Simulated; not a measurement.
KBr as a honeycomb monolayer, relaxed with r2SCAN. The sheet's in-plane cell has a = 5.428 Å, b = 5.428 Å (γ = 120.0°), and its outermost atoms lie 0.01 Å apart along the normal. K has 3 Br at 3.13 Å; Br has 3 K at 3.13 Å.

```yaml
crystal:
  lattice:
    - [5.42802, 0.00000, 0.00000]
    - [-2.71401, 4.70081, 0.00000]
    - [0.00000, 0.00000, 24.60000]
  atoms:
    - { symbol: K, position: [0.33333, 0.66667, 0.33350] }
    - { symbol: Br, position: [0.66667, 0.33333, 0.33316] }
```
The sheet repeats along a and b alone.

4 runs of a PAW code on this cell differ in the functional (and in the settings that go with it). Levels are in eV from each run's valence top; v1 is the last filled band, c1 the first empty one.

Run A, mean stress -0.6 N/m (compression positive):

| point | v4 | v3 | v2 | v1 | c1 | c2 |
| --- | --- | --- | --- | --- | --- | --- |
| Γ | -11.71 | -0.23 | -0.23 | -0.03 | 4.32 | 5.81 |
| M | -11.32 | -0.50 | -0.14 | 0.00 | 6.08 | 6.36 |
| K | -11.28 | -0.44 | -0.23 | 0.00 | 6.19 | 6.63 |

Run B, mean stress 0.0 N/m (compression positive):

| point | v4 | v3 | v2 | v1 | c1 | c2 |
| --- | --- | --- | --- | --- | --- | --- |
| Γ | -12.62 | -0.21 | -0.21 | -0.03 | 6.14 | 7.07 |
| M | -12.20 | -0.48 | -0.13 | 0.00 | 7.93 | 8.11 |
| K | -12.16 | -0.41 | -0.22 | 0.00 | 8.20 | 8.40 |

Run C, mean stress 0.0 N/m (compression positive):

| point | v4 | v3 | v2 | v1 | c1 | c2 |
| --- | --- | --- | --- | --- | --- | --- |
| Γ | -12.60 | -0.21 | -0.21 | -0.03 | 5.43 | 6.50 |
| M | -12.18 | -0.47 | -0.13 | 0.00 | 7.21 | 7.40 |
| K | -12.14 | -0.41 | -0.22 | 0.00 | 7.46 | 7.68 |

Run D, mean stress 0.0 N/m (compression positive):

| point | v4 | v3 | v2 | v1 | c1 | c2 |
| --- | --- | --- | --- | --- | --- | --- |
| Γ | -12.08 | -0.20 | -0.20 | -0.02 | 5.17 | 6.24 |
| M | -11.67 | -0.43 | -0.12 | 0.00 | 6.93 | 7.15 |
| K | -11.63 | -0.37 | -0.20 | 0.00 | 7.01 | 7.45 |

**Question.** Match the runs to LDA, r2SCAN, HSE06, PBE0.

**Answer.** A is LDA, B is PBE0, C is HSE06, D is r2SCAN. In order of the gap: LDA 4.32, r2SCAN 5.17, HSE06 5.43, PBE0 6.14 eV.

Values at 0 K without nuclear motion; spin polarisation is off, and the phase may be a hypothetical one.

Spin-orbit coupling is left out.

The program warns that its thresholds are loose for a hybrid's stress.

Wall time of the runs with 2 atoms in the input: r2SCAN relaxation, 3.2 s on one NVIDIA H100 GPU, with 2 threads; LDA single point, 3.6 s on 2 threads; PBE band structure, 6.2 s on 2 threads; r2SCAN single point, 9.4 s on 2 threads; PBE relaxation, 12 s on one NVIDIA H100 GPU, with 2 threads; HSE06 single point, 25 s on one NVIDIA H100 GPU, with 2 threads; PBE0 single point, 27 s on one NVIDIA H100 GPU, with 2 threads. They ran on 2 threads of AMD EPYC 7R13 (Zen 3), plus one NVIDIA H100 GPU for 4 of the runs. This isn't a like-for-like benchmark. The hosts were shared, and the program was a development build.
